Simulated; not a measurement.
# MgO (001) on Fe(100): work function and capacitance, part 3 of 5

Aim: how a film of MgO (001) changes the work function of Fe(100), and how thick it looks to a field.

Plane-wave DFT, PBEsol, built-in PAW.

So far, work function, upper face (eV): step 2 (the bare metal) 4.03; step 3 (7 atoms, units 1) 2.51.

## (6) Film on the metal, relaxed, 9 atoms, units 2

System of this step: 2 units of MgO (001) on Fe(100). The cell holds 9 atoms: 5 Fe, 2 Mg and 2 O. Cell: a = 2.977 Å, b = 2.977 Å, c = 27.758 Å, α = 90.0°, β = 90.0°, γ = 90.0°. Regions: metal, 5 atoms (5 Fe); film, 4 atoms (2 Mg and 2 O). Vacuum lies along c.

The next thickness, treated alike, to see whether the work function has settled and what the added layers screen.

Input file input.yaml:

```yaml
crystal:
  lattice:
    - [2.97691955, 0.0, 0.0]
    - [0.0, 2.97691955, 0.0]
    - [0.0, 0.0, 27.7584719083]
  atoms:
    - { symbol: Fe, position: [0.0, 0.0, 0.3242253403], spin: 2.5 }
    - { symbol: Fe, position: [0.5, 0.5, 0.3744304806], spin: 2.5 }
    - { symbol: Fe, position: [0.0, 0.0, 0.4246356209], spin: 2.5 }
    - { symbol: Fe, position: [0.5, 0.5, 0.4748407612], spin: 2.5 }
    - { symbol: Fe, position: [0.0, 0.0, 0.5250459015], spin: 2.5 }
    - { symbol: Mg, position: [0.5, 0.5, 0.5999419551] }
    - { symbol: O, position: [0.0, 0.0, 0.5999419551] }
    - { symbol: Mg, position: [0.0, 0.0, 0.6757746597] }
    - { symbol: O, position: [0.5, 0.5, 0.6757746597] }
magnetization:
  spin_polarized: true
kpoints:
  mp_grid: { grid: [12, 12, 1] }
hamiltonian:
  xc: pbesol
scf:
  occupations: { method: fermi_dirac, width: 0.1 }
  convergence: { dr2_threshold: 1.0e-09 }
efield:
  axis: 3
  dipole_correction: true
  ramp_position: 0.97
  ramp_width: 0.06
relax:
  f_tol: 0.01
  max_steps: 90
  constraints: [{ sites: [0, 1] }]
output:
  dos: { projected: true, e_range: [-8, 6] }
  bader: true
  write_potential: true
  write_density: true
  volumetric_format: npy
  elf: true
```

Command:

```sh
dft run input.yaml --threads 4 --pin off --max-ram 8192MiB --backend cpu --events-out ev --progress --plain --runs-dir out
```

Numbers of over 12 decimals in the logs are rounded to 6 here.

What it wrote:

```text
[...]
Crystal: 9 atoms, lattice volume = 245.997 Å³
Basis set: ecut = 420 eV, 4649 PW (Γ), exchange–correlation on 40×40×384 points (8 copies of the dense FFT grid, shifted against one another)
Bands: 75, of which v1, the nominal top of the filled ones, is band 56 counted from 1 (55 counted from 0)
Symmetry: 8 space group operations
k-points: 28 of 144
[...]
Starting moments: Σ|m| = 12.5 μB on 5 of 9 sites
[...]
SCF iter   1: F=—  HF=-27194.959028 eV  |F-HF|=—  |Δ(HF+E_count)|=         —  Δρ=5.05e-2 (↑3.39e-2 ↓5.05e-2)  dr2=2.23e1  dr2_m=9.63e-1  M=12.610 μB ∫|m|=12.761 μB  β_m=1.00  ethr=3.10e-3  p=0.000 e·Å  D=2.17e-6 V/Å  ΔV_dip=-0.00 eV  dr2_dipole=3.82e-1  V_vac-E_F(+/−)=7.47/7.47 eV  ⟨swp⟩=10.2  Hψ=20430  notcnv=0  defer=88
[...]
SCF iter  19: F=-27192.140833 eV  HF=-27192.140833 eV  |F-HF|=3.17e-10  |Δ(HF+E_count)|=  1.89e-10  Δρ=1.90e-7 (↑9.79e-8 ↓1.90e-7)  dr2=3.83e-10  dr2_m=1.17e-11  M=13.568 μB ∫|m|=14.157 μB  ethr=1.00e-12  p=0.106 e·Å  D=7.78e-2 V/Å  ΔV_dip=-2.16 eV  dr2_dipole=7.23e-11  V_vac-E_F(+/−)=1.78/3.94 eV  ⟨swp⟩=13.5  Hψ=25697  notcnv=0
SCF 1 converged in 19 iterations: F = -27192.140833 eV  dr2 = 3.83e-10
[...]
relax step   1: F+E_penalty+E_count = -27192.14083264 eV  Δ(F+E_penalty+E_count) = +0.000e0 eV  max|allowed force component| = 9.615e-1 eV/Å  Δτ_max = 0.0000 Å  (19 SCF iters, accepted)
[...]
SCF iter  17: F=-27192.273306 eV  HF=-27192.273306 eV  |F-HF|=1.64e-10  |Δ(HF+E_count)|=  7.28e-11  Δρ=1.73e-7 (↑4.71e-8 ↓1.73e-7)  dr2=2.10e-10  dr2_m=2.18e-11  M=13.385 μB ∫|m|=13.952 μB  ethr=1.00e-12  p=0.105 e·Å  D=7.72e-2 V/Å  ΔV_dip=-2.14 eV  dr2_dipole=4.07e-11  V_vac-E_F(+/−)=1.79/3.93 eV  ⟨swp⟩=11.0  Hψ=21787  notcnv=0
SCF 2 converged in 17 iterations: F = -27192.273306 eV  dr2 = 2.10e-10
relax step   2: F+E_penalty+E_count = -27192.27330590 eV  Δ(F+E_penalty+E_count) = -1.325e-1 eV  max|allowed force component| = 4.436e-1 eV/Å  Δτ_max = 0.1945 Å  (17 SCF iters, accepted)
SCF iter   1: F=—  HF=-27192.329691 eV  |F-HF|=—  |Δ(HF+E_count)|=         —  Δρ=8.67e-3 (↑7.27e-3 ↓8.67e-3)  dr2=2.50e-1  dr2_m=9.07e-2  M=13.168 μB ∫|m|=13.720 μB  β_m=1.00  ethr=2.63e-3  p=0.105 e·Å  D=7.72e-2 V/Å  ΔV_dip=-2.14 eV  dr2_dipole=1.56e-3  V_vac-E_F(+/−)=1.82/3.96 eV  ⟨swp⟩=5.7  Hψ=12388  notcnv=0  defer=151
[...]
SCF iter  13: F=-27192.325098 eV  HF=-27192.325098 eV  |F-HF|=7.31e-10  |Δ(HF+E_count)|=  6.22e-10  Δρ=3.17e-7 (↑1.75e-7 ↓3.17e-7)  dr2=7.46e-10  dr2_m=2.97e-11  M=13.108 μB ∫|m|=13.661 μB  ethr=1.00e-12  p=0.087 e·Å  D=6.41e-2 V/Å  ΔV_dip=-1.78 eV  dr2_dipole=3.12e-11  V_vac-E_F(+/−)=2.11/3.89 eV  ⟨swp⟩=11.0  Hψ=25372  notcnv=0
SCF 3 converged in 13 iterations: F = -27192.325098 eV  dr2 = 7.46e-10
relax step   3: F+E_penalty+E_count = -27192.32509782 eV  Δ(F+E_penalty+E_count) = -5.179e-2 eV  max|allowed force component| = 1.865e-1 eV/Å  Δτ_max = 0.1936 Å  (13 SCF iters, accepted)
[...]
relax step   4: F+E_penalty+E_count = -27192.32690796 eV  Δ(F+E_penalty+E_count) = -1.810e-3 eV  max|allowed force component| = 9.624e-2 eV/Å  Δτ_max = 0.0251 Å  (13 SCF iters, accepted)
[...]
relax step   5: F+E_penalty+E_count = -27192.32768508 eV  Δ(F+E_penalty+E_count) = -7.771e-4 eV  max|allowed force component| = 7.689e-2 eV/Å  Δτ_max = 0.0203 Å  (12 SCF iters, accepted)
SCF iter   1: F=—  HF=-27192.328043 eV  |F-HF|=—  |Δ(HF+E_count)|=         —  Δρ=1.62e-4 (↑1.12e-4 ↓1.62e-4)  dr2=5.86e-4  dr2_m=2.54e-5  M=13.048 μB ∫|m|=13.603 μB  β_m=1.00  ethr=1.46e-6  p=0.090 e·Å  D=6.64e-2 V/Å  ΔV_dip=-1.84 eV  dr2_dipole=2.18e-4  V_vac-E_F(+/−)=2.04/3.88 eV  ⟨swp⟩=2.2  Hψ=7622  notcnv=0  defer=134
[...]
SCF iter  12: F=-27192.327937 eV  HF=-27192.327937 eV  |F-HF|=5.82e-11  |Δ(HF+E_count)|=  4.37e-11  Δρ=1.19e-7 (↑6.37e-8 ↓1.19e-7)  dr2=5.68e-11  dr2_m=9.42e-12  M=13.047 μB ∫|m|=13.601 μB  ethr=1.00e-12  p=0.089 e·Å  D=6.54e-2 V/Å  ΔV_dip=-1.82 eV  dr2_dipole=5.98e-13  V_vac-E_F(+/−)=2.06/3.88 eV  ⟨swp⟩=9.0  Hψ=21767  notcnv=0
SCF 6 converged in 12 iterations: F = -27192.327937 eV  dr2 = 5.68e-11
relax step   6: F+E_penalty+E_count = -27192.32793702 eV  Δ(F+E_penalty+E_count) = -2.519e-4 eV  max|allowed force component| = 6.751e-3 eV/Å  Δτ_max = 0.0042 Å  (12 SCF iters, accepted)
[...]
SCF converged after 12 iterations
Magnetization: 13.0466 μB (62.5233 up, 49.4767 down)
Absolute magnetization: 13.6013 μB (∫|ρ↑−ρ↓|, with the PAW one-centre terms)
[...]
Per-site moments (μB) at R_I (Å): [(3.004619, 1.041364), (2.436693, 1.019917), (2.462540, 1.019917), (2.443134, 0.997078), (2.499735, 0.841602), (-0.00618695, 0.868747), (0.034214, 0.841602), (0.00125029, 0.855037), (0.0018581, 0.868384)]
Free energy (F): -27192.327937 eV
[...]
Internal energy: -27192.133094 eV  (E = F + TS)
E sigma→0 (E₀):  -27192.230516 eV
Entropy (-TS):   -0.194843 eV (-21.649 meV/atom)
Fermi energy:    4.241351 eV
Dipole field:    D = 0.065393 V/Å  (p = 0.088899 e·Å, saw-weighted, corrected)
Work function:   Φ+ = 2.0602 eV   Φ− = 3.8754 eV
[...]
--- Forces (eV/Å), atoms counted from 1 ---
  atom   1  Fe     0.00000000     0.00000000     1.02021841
  atom   2  Fe     0.00000000     0.00000000    -1.01924224
  atom   3  Fe     0.00000000     0.00000000    -0.00018867
  atom   4  Fe     0.00000000     0.00000000    -0.00287878
  atom   5  Fe    -0.00000000     0.00000000     0.00189764
  atom   6  Mg     0.00000000     0.00000000     0.00048761
  atom   7  O     -0.00000000     0.00000000    -0.00274508
  atom   8  Mg     0.00000000     0.00000000    -0.00430624
  atom   9  O     -0.00000000     0.00000000     0.00675056
  max |Σ_I F_I| component: 6.80e-6 eV/Å
--- Band table (eV; the first three rows and the last of 56) ---
  k-point 0 ↑: bands = [... 52 lower, 2.2731, 2.3297, 2.5899, 2.5899, 2.5902, 3.0165, 3.0674, 3.5500, ... 15 higher]
  k-point 1 ↑: bands = [... 52 lower, 2.3209, 2.3265, 2.4482, 2.6095, 2.8980, 2.9957, 3.0772, 3.3570, ... 15 higher]
  k-point 2 ↑: bands = [... 52 lower, 2.4233, 2.4489, 2.5965, 2.7258, 2.9450, 3.1068, 3.1111, 3.3037, ... 15 higher]
  k-point 27 ↓: bands = [... 52 lower, 5.3806, 5.3991, 5.7764, 5.8154, 5.9025, 5.9025, 5.9489, 5.9807, ... 15 higher]
--- Relaxed structure (6 steps of the walk, 6 accepted, 0 SCFs on fresh bases) ---
  F+E_penalty+E_count = -27192.32793702 eV   max|allowed force component| = 6.751e-3 eV/Å
  atoms:
    - { symbol: Fe, position: [0.0, 0.0, 0.3242253403] }
    - { symbol: Fe, position: [0.5, 0.5, 0.3744304806] }
    - { symbol: Fe, position: [0, 0.0, 0.421157] }
    - { symbol: Fe, position: [0.5, 0.5, 0.470480] }
    - { symbol: Fe, position: [0, 0.0, 0.513282] }
    - { symbol: Mg, position: [0.5, 0.5, 0.584384] }
    - { symbol: O, position: [0, 0.0, 0.586782] }
    - { symbol: Mg, position: [0, 0.0, 0.661456] }
    - { symbol: O, position: [0.5, 0.5, 0.662426] }
--- Bader charges: 9 sites ---
  site symbol  charge [e]  shift [e]    m [muB]
     0     Fe      0.0528     0.0001     3.1378
     1     Fe     -0.0740     0.0000     2.3975
     2     Fe      0.0260     0.0001     2.4327
     3     Fe     -0.0866     0.0000     2.4068
     4     Fe      0.0150     0.0001     2.6233
     5     Mg      1.6915     0.0037    -0.0112
     6      O     -1.6296     0.0039     0.0506
     7     Mg      1.7111     0.0042     0.0023
     8      O     -1.7062     0.0038     0.0068
  estimated error of the sums over rays = 9.1e-4 e
```

Run time: 4.4 min. Hardware: 4 threads of Arm Neoverse V1, shared host; peak memory 1.3 GiB.

The steps of the relaxation:

| step | energy less that of the first step (eV) | largest force component (eV/Å) |
| --- | --- | --- |
| 1 | 0.0000 | 0.9615 |
| 2 | -0.1325 | 0.4436 |
| 3 | -0.1843 | 0.1865 |
| 4 | -0.1861 | 0.0962 |
| 5 | -0.1869 | 0.0769 |
| 6 | -0.1871 | 0.0068 |

The run keeps the 8 symmetry operations that it works with, so distortions that break them were not tested.

The atoms that moved most (Å):

| atom | dx | dy | dz | length |
| --- | --- | --- | --- | --- |
| Mg6 | 0.000 | 0.000 | -0.432 | 0.432 |
| Mg8 | 0.000 | 0.000 | -0.397 | 0.397 |
| O9 | 0.000 | 0.000 | -0.371 | 0.371 |
| O7 | 0.000 | 0.000 | -0.365 | 0.365 |
| Fe5 | 0.000 | 0.000 | -0.327 | 0.327 |
| Fe4 | 0.000 | 0.000 | -0.121 | 0.121 |
| Fe3 | 0.000 | 0.000 | -0.097 | 0.097 |

Numbers from this step:

* energy at zero smearing: -27192.2305 eV
* work function, upper face: 2.060 eV
* work function, lower face: 3.875 eV
* dipole along the normal: 0.08890 e·Å
* step between the vacuum levels: -1.815 eV

The density of states has structure finer than the step of the table below, so its rows give means over 0.25 eV, whole bins alone (the curve runs from -8 to 2 eV). Peaks (eV: height): total -3.510: 15.4, -1.750: 16.4, -1.300: 18.7, -1.230: 16.6, -1.120: 16.7, -0.980: 16.0, 1.680: 14.9; up -4.110: 11.7, -3.510: 12.8, -2.810: 10.9, -1.300: 14.8, -1.230: 9.99, -1.120: 11.7, -0.980: 10.2; down -1.750: 7.73, 0.180: 13.0, 1.160: 8.22, 1.330: 9.54, 1.580: 11.1, 1.680: 13.6, 1.890: 11.3.

The density of states by energy, zero at the Fermi level; means over each step; values in states/eV a cell:

| energy (eV) | total | up | down |
| --- | --- | --- | --- |
| -7.75 | 0.376 | 0.222 | 0.154 |
| -7.50 | 1.27 | 0.757 | 0.513 |
| -7.25 | 2.12 | 1.24 | 0.878 |
| -7.00 | 4.46 | 2.47 | 1.99 |
| -6.75 | 4.63 | 2.19 | 2.44 |
| -6.50 | 2.70 | 1.05 | 1.65 |
| -6.25 | 1.19 | 0.719 | 0.472 |
| -6.00 | 3.10 | 2.19 | 0.914 |
| -5.75 | 2.68 | 0.838 | 1.85 |
| -5.50 | 2.63 | 1.67 | 0.959 |
| -5.25 | 3.82 | 2.16 | 1.66 |
| -5.00 | 5.34 | 2.99 | 2.35 |
| -4.75 | 5.23 | 3.16 | 2.07 |
| -4.50 | 6.49 | 4.19 | 2.29 |
| -4.25 | 6.89 | 5.07 | 1.82 |
| -4.00 | 10.1 | 7.22 | 2.87 |
| -3.75 | 8.88 | 6.03 | 2.85 |
| -3.50 | 10.6 | 8.09 | 2.55 |
| -3.25 | 8.17 | 6.40 | 1.77 |
| -3.00 | 7.74 | 5.97 | 1.77 |
| -2.75 | 9.02 | 6.94 | 2.07 |
| -2.50 | 8.93 | 5.44 | 3.49 |
| -2.25 | 8.98 | 6.21 | 2.77 |
| -2.00 | 7.47 | 4.80 | 2.66 |
| -1.75 | 10.8 | 6.00 | 4.79 |
| -1.50 | 9.89 | 5.57 | 4.32 |
| -1.25 | 13.6 | 8.77 | 4.83 |
| -1.00 | 12.6 | 7.50 | 5.14 |
| -0.75 | 10.5 | 5.56 | 4.97 |
| -0.50 | 7.70 | 3.28 | 4.42 |
| -0.25 | 5.22 | 3.26 | 1.96 |
| 0.00 | 5.28 | 1.96 | 3.32 |
| 0.25 | 7.60 | 1.15 | 6.45 |
| 0.50 | 4.33 | 0.951 | 3.38 |
| 0.75 | 5.14 | 1.05 | 4.09 |
| 1.00 | 6.52 | 0.920 | 5.60 |
| 1.25 | 7.60 | 0.885 | 6.71 |
| 1.50 | 7.25 | 1.03 | 6.22 |
| 1.75 | 11.1 | 1.20 | 9.90 |

Projected DOS per atom over height of the atomic layer and energy from the Fermi level. Layers: Fe Fe Fe Fe Fe MgO MgO from below.

Ten even steps from '0' (0.00 states/eV) to '9' (3.05 states/eV), each cell a mean:
```
4757500
4434300
5332200
6121400
4222400
3555400
5979600
5979500
6554600
7353700
8344400
5445400
4333305
3333314
1222122
0111123
0000011
0000020
0000010
0000141
0000020
0000000
```
Columns: height of the atomic layer (Å) from 9 to 18.4 (not evenly spaced); rows upwards: energy from the Fermi level (eV) from -7.95 to 1.95.

Projected DOS per atom, spin up over height of the atomic layer and energy from the Fermi level. Layers: Fe Fe Fe Fe Fe MgO MgO from below.

Values in states/eV, 22 rows by 7 columns, each cell a mean:
```
0.08 0.14 0.10 0.09 0.11 0.05 0.06
0.09 0.12 0.10 0.10 0.09 0.02 0.05
0.11 0.13 0.14 0.12 0.10 0.02 0.04
0.14 0.17 0.19 0.13 0.14 0.03 0.01
0.17 0.44 0.52 0.54 0.39 0.04 0.01
0.21 0.78 0.84 0.94 0.64 0.03 0.00
0.55 1.92 1.51 1.94 1.19 0.03 0.00
0.96 1.90 1.54 1.82 1.00 0.03 0.00
1.56 1.10 0.94 0.46 1.13 0.04 0.01
1.88 0.57 0.96 0.55 1.83 0.08 0.01
2.37 0.81 0.90 0.88 1.02 0.05 0.01
1.56 1.01 1.04 1.31 1.10 0.07 0.14
1.25 1.04 0.87 0.97 0.78 0.13 0.76
0.89 0.81 0.91 0.81 0.97 0.13 0.72
0.25 0.50 0.65 0.56 0.43 0.40 0.35
0.13 0.21 0.29 0.28 0.24 0.32 0.45
0.09 0.14 0.12 0.13 0.16 0.22 0.21
0.06 0.10 0.10 0.11 0.18 0.36 0.11
0.02 0.06 0.06 0.04 0.06 0.25 0.08
0.03 0.08 0.07 0.04 0.18 0.66 0.29
0.01 0.03 0.05 0.07 0.12 0.37 0.06
0.01 0.03 0.05 0.05 0.05 0.04 0.00
```
Columns: height of the atomic layer (Å) from 9 to 18.4 (not evenly spaced); rows upwards: energy from the Fermi level (eV) from -7.95 to 1.95.

Projected DOS per atom, spin down over height of the atomic layer and energy from the Fermi level. Layers: Fe Fe Fe Fe Fe MgO MgO from below.

Ten even steps from '_' (0.00 states/eV) to '@' (2.18 states/eV), each cell a mean:
```
++@@##@@##____
**++==++==____
##----::--____
%%..::..++____
++......==____
------::--____
==++====--____
--==--==--____
::--------____
::::::::::____
....::::::____
__........____
____....____==
__________..::
__________::..
__________..::
__________..__
__________..__
__________..__
__________--..
__________..__
______________
```
Columns: height of the atomic layer (Å) from 9 to 18.4 (not evenly spaced); rows upwards: energy from the Fermi level (eV) from -7.95 to 1.95.

Site moment by atom:

| atom | site moment (μB) |
| --- | --- |
| Fe1 | 3.00 |
| Fe2 | 2.44 |
| Fe3 | 2.46 |
| Fe4 | 2.44 |
| Fe5 | 2.50 |
| Mg6 | -0.01 |
| O7 | 0.03 |
| Mg8 | 0.00 |
| O9 | 0.00 |

Spin density in the ca plane at fractional y = 0.000, with atoms of Fe and O and Mg within 0.2 Å of it.

Ten even steps from '0' (0.0 e/Å³) to '9' (6.2 e/Å³), each cell a mean:
```
00014620000253000025300000000000000000000000
00000100000010000001000000000000000000000000
00000000000000000000000000000000000000000000
00000000000000000000000000000000000000000000
00000000000000000000000000000000000000000000
00000000000000000000000000000000000000000000
00002310000121000012200000000000000000000000
00016930000385100038510000000000000000000000
```
Columns run along c (16.0 Å, from fractional 0.26 to 0.84 of the cell), rows up along a (3.0 Å). Atoms in or near the plane, at fractional coordinates: Fe at (0.32, 0.00), Fe at (0.42, 0.00), Fe at (0.51, 0.00), O at (0.59, 0.00), Mg at (0.66, 0.00).

Electrostatic potential energy in the ca plane at fractional y = 0.000, with atoms of Fe and O and Mg within 0.2 Å of it. With pseudopotentials it is smooth inside the atoms' cores, unlike the true potential.

Ten even steps from '0' (-54 eV) to '9' (7 eV), each cell a mean:
```
99841026996201489620148731488400389999999999
99974468998545799864479977899755789999999999
99998899999988999998899999999988999999999999
99999999999999999999999999999999999999999999
99999999999999999999999999999999999999999999
99986679999767899976789998999877899999999999
99852137997312699731258854698622589999999999
99730016996100489610038620388300279999999999
```
Columns run along c (16.0 Å, from fractional 0.26 to 0.84 of the cell; values clipped at the 3rd and 97th percentile), rows up along a (3.0 Å). Atoms in or near the plane, at fractional coordinates: Fe at (0.32, 0.00), Fe at (0.42, 0.00), Fe at (0.51, 0.00), O at (0.59, 0.00), Mg at (0.66, 0.00).

Valence density in the ca plane at fractional y = 0.000, with atoms of Fe and O and Mg within 0.2 Å of it. It is the smooth field of the valence electrons, not physical close to the nuclei.

Ten steps, logarithmic in the rise over the least value, from '0' (0 e/Å³) to '9' (28 e/Å³), each cell a mean:
```
00158963113798411379842356521488400000000000
00024531111454211235421234310133100000000000
00001111111111111111110111100000000000000000
00000111111111111111100000000000000000000000
00001111111111111111100011000000000000000000
00012321111232111123311122210011000000000000
00136752112576311257631345421366300000000000
00159973113898521379952466531599500000000000
```
Columns run along c (16.0 Å, from fractional 0.26 to 0.84 of the cell), rows up along a (3.0 Å). Atoms in or near the plane, at fractional coordinates: Fe at (0.32, 0.00), Fe at (0.42, 0.00), Fe at (0.51, 0.00), O at (0.59, 0.00), Mg at (0.66, 0.00).

The relaxation took 6 steps and lowered the energy by 0.19 eV; the largest force on the free atoms ends at 0.0068 eV/Å.

The work function is now 2.06 eV, -1.97 eV from the bare metal.

## (7) Atoms held, 9 atoms, units 2, field 0.1 V/Å

Input file input.yaml:

```yaml
crystal:
  lattice:
    - [2.97691955, 0.0, 0.0]
    - [0.0, 2.97691955, 0.0]
    - [0.0, 0.0, 27.7584719083]
  atoms:
    - { symbol: Fe, position: [0.0, 0.0, 0.3242253403], spin: 2.5 }
    - { symbol: Fe, position: [0.5, 0.5, 0.3744304806], spin: 2.5 }
    - { symbol: Fe, position: [0.0, 0.0, 0.4211571123], spin: 2.5 }
    - { symbol: Fe, position: [0.5, 0.5, 0.4704802224], spin: 2.5 }
    - { symbol: Fe, position: [0.0, 0.0, 0.5132822784], spin: 2.5 }
    - { symbol: Mg, position: [0.5, 0.5, 0.5843837799] }
    - { symbol: O, position: [0.0, 0.0, 0.5867822832] }
    - { symbol: Mg, position: [0.0, 0.0, 0.661455614] }
    - { symbol: O, position: [0.5, 0.5, 0.662425806] }
magnetization:
  spin_polarized: true
kpoints:
  mp_grid: { grid: [12, 12, 1] }
hamiltonian:
  xc: pbesol
scf:
  occupations: { method: fermi_dirac, width: 0.1 }
  convergence: { dr2_threshold: 1.0e-10 }
efield:
  axis: 3
  dipole_correction: true
  ramp_position: 0.9536
  ramp_width: 0.0817
  amplitude: 0.1
output:
  write_potential: true
  write_density: true
  volumetric_format: npy
```

What it wrote:

```text
[...]
Crystal: 9 atoms, lattice volume = 245.997 Å³
Basis set: ecut = 420 eV, 4649 PW (Γ)
Bands: 75, of which v1, the nominal top of the filled ones, is band 56 counted from 1 (55 counted from 0)
Symmetry: 8 space group operations
k-points: 28 of 144
[...]
Starting moments: Σ|m| = 12.5 μB on 5 of 9 sites
[...]
k-point 1 ↑: bands = [... 52 lower, 2.2736, 2.2739, 2.3996, 2.5619, 2.8501, 2.9471, 3.0292, 3.3091, ... 15 higher]
  k-point 2 ↑: bands = [... 52 lower, 2.3755, 2.3981, 2.5491, 2.6776, 2.8957, 3.0590, 3.0631, 3.2558, ... 15 higher]
  k-point 27 ↓: bands = [... 52 lower, 5.3324, 5.3517, 5.7285, 5.7677, 5.8542, 5.8542, 5.9009, 5.9335, ... 15 higher]
[key lines of the parts left out:]
SCF converged after 18 iterations
Magnetization: 13.0470 μB (62.5235 up, 49.4765 down)
Free energy (F): -27192.339783 eV
Fermi energy:    4.193339 eV
Dipole field:    D = 0.108313 V/Å  (p = 0.147248 e·Å, saw-weighted, corrected)
```

Wall time 62 s (4 threads); peak memory 1.4 GiB.

The dipole is 0.147 e·Å.

## (8) Atoms held, 9 atoms, units 2, field -0.1 V/Å

Changes to input.yaml since step 7:

```diff
@@ -29,3 +29,3 @@
   ramp_width: 0.0817
-  amplitude: 0.1
+  amplitude: -0.1
 output:
```

What it wrote:

```text
[...]
Crystal: 9 atoms, lattice volume = 245.997 Å³
Basis set: ecut = 420 eV, 4649 PW (Γ)
Bands: 75, of which v1, the nominal top of the filled ones, is band 56 counted from 1 (55 counted from 0)
Symmetry: 8 space group operations
k-points: 28 of 144
[...]
Starting moments: Σ|m| = 12.5 μB on 5 of 9 sites
[...]
k-point 1 ↑: bands = [... 52 lower, 2.3370, 2.3480, 2.4655, 2.6257, 2.9145, 3.0132, 3.0939, 3.3735, ... 15 higher]
  k-point 2 ↑: bands = [... 52 lower, 2.4398, 2.4684, 2.6126, 2.7427, 2.9631, 3.1234, 3.1278, 3.3202, ... 15 higher]
  k-point 27 ↓: bands = [... 52 lower, 5.3975, 5.4150, 5.7928, 5.8318, 5.9196, 5.9196, 5.9654, 5.9964, ... 15 higher]
[key lines of the parts left out:]
SCF converged after 19 iterations
Magnetization: 13.0460 μB (62.5230 up, 49.4770 down)
Free energy (F): -27192.322049 eV
Fermi energy:    4.257979 eV
Dipole field:    D = 0.021446 V/Å  (p = 0.029156 e·Å, saw-weighted, corrected)
```

Elapsed: 64 s, on 4 threads; peak memory 1.4 GiB.

The dipole is 0.0292 e·Å.

(Part 3 of 5 ends here.)

[Logs are printed without paths, hosts, clocks, repeated set-up lines and the standing remarks that a program may print on its own settings, such as how far it seeks lower states.]

[Hosts, paths, dates, database ids (printed as entryN), source tags and the programs' standing remarks are cut or masked in the printed files.]

[Maps of the electrostatic potential energy from the program leave out the sawtooth potential of an applied field or a dipole correction, so their vacuum need not be flat; planar profiles and work functions include it.]
